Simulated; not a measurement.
The calculation used an electronic-structure code, DFT PBE, scalar-relativistic, plane waves, PAW. All cells share a 420 eV cutoff and Γ-centred k meshes spaced about 0.3 Å⁻¹ or finer (0.25 for metals, 2π included). No spin polarisation.

All energies are static (0 K, no zero-point motion).

Compare these two cells of Si6Ru, each relaxed at this level.

A. Space group Fmm2 (No. 42), orthorhombic, a = 7.254 Å, b = 10.460 Å, c = 5.491 Å. Si on a site of symmetry 1 is surrounded by 2 Si at 2.43–2.47 Å, 1 Ru at 2.50 Å, 6 Si at 2.64–2.91 Å and 1 Ru at 2.86 Å; Si on a site of symmetry m is surrounded by 4 Si at 2.43–2.47 Å, 1 Ru at 2.47 Å and 2 Si at 2.66 Å; Ru has 6 Si at 2.47–2.50 Å and 4 Si at 2.86 Å.

B. Space group P-3m1 (No. 164), trigonal, a = 3.944 Å, c = 10.088 Å. Si on its first site is surrounded by 3 Ru at 2.39 Å, 1 Si at 2.40 Å and 3 Si at 2.68 Å; Si on its second site has 4 Si at 2.40 Å; Si on its third site is surrounded by 4 Si at 2.38–2.40 Å; Ru is surrounded by 6 Si at 2.39 Å.

Question: Which is lower in energy, and by how much?

Answer: A is lower, by 18 meV/atom. A has space group Fmm2 (No. 42), 14.9 Å³/atom and no gap on its mesh; B has space group P-3m1 (No. 164), 19.4 Å³/atom and no gap. Counting Si atoms around Ru (those within 1.25 times the shortest such distance or 1.15 times the sum of covalent radii; a plus sign parts nearer from farther groups), A has Ru 6+4 and B has Ru 6. A and B both hold Si–Si nets. The denser one is the lower, and pressure would at first widen the difference. Even the lower one lies +0.13 eV/atom against the reference forms of the elements (uncorrected), so neither is stable at this level. Both come from trial cells of a structure search, whose lowest cell (Pmm2, 16.5 Å³/atom) lies 146 meV/atom below the lower of the two.

For metals, differences of a few meV/atom aren't resolved. Trial moments fell under 0.15 μB along the way in Fmm2 and P-3m1; another start might hold them. Cells relaxed within their symmetry can be saddle points. Some structure types and database cells were kept out of the candidates from the start, so a known form may be missing.

Wall-clock times, where recorded: PBE single point (2 runs, 7 atoms), 14 to 23 s each on one thread; PBE cell relaxation (3 runs, 7 to 14 atoms), 81 s to 3.7 min each on 1 to 4 threads. They ran on AMD EPYC 7R43 (Zen 3). Launch command of the longest: `dft run input.yaml --threads 1 --pin off --max-ram 2560MiB --backend cpu --events-out ev --progress --plain --runs-dir out`. This isn't a like-for-like benchmark. The hosts were shared with other jobs. The program was a development build.
